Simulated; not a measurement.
An input (plane waves, PAW) for LaZn (CsCl-type structure) that has something wrong with it:

```yaml
crystal:
  lattice:
    - [3.7544128406, 0.0, 0.0]
    - [0.0, 3.7544128406, 0.0]
    - [0.0, 0.0, 3.7544128406]
  atoms:
    - { symbol: La, position: [0.0, 0.0, 0.0], spin: 2.0 }
    - { symbol: Zn, position: [0.5, 0.5, 0.5] }
basis:
  ecutwfc: 500
  ecutrho_ratio: 4
kpoints:
  mp_grid: { grid: [10, 10, 10] }
hamiltonian:
  xc: r2scan
scf:
  occupations: { method: gaussian, width: 0.05 }
  max_iter: 75
output:
  forces: true
  stress: true
```

Launched as:
```sh
dft run input.yaml --threads 2 --pin off --max-ram 2662MiB --backend cpu --events-out ev --progress --plain --runs-dir out
```

Q: What is wrong with it?

A: A moment without spin polarisation. Against the sound input: crystal.atoms[0].spin: 2.0 (the cap on iterations is only a precaution).

What the program printed:

```
Error: inconsistent input (magnetization.spin_polarized): false but per-atom `spin:`, `per_species`, `initial_magnetization`, `magnetic_field`, or `spin_locking` is set
```

The input was refused before any iteration. It ran for 0.03 s on 2 threads of Arm Neoverse N1, on a shared host, peak memory 0.03 GiB. The run before the change (r²SCAN, 500 eV, 10×10×10 mesh) gave:

```tsv
run	P (GPa)	gap on the mesh (eV)	cell moment (μB)	largest force component (eV/Å)
sound	0.0	metal	–	0.000
```

The start was a prototype's sites filled with these elements; the Crystallography Open Database holds the compound in this structure.
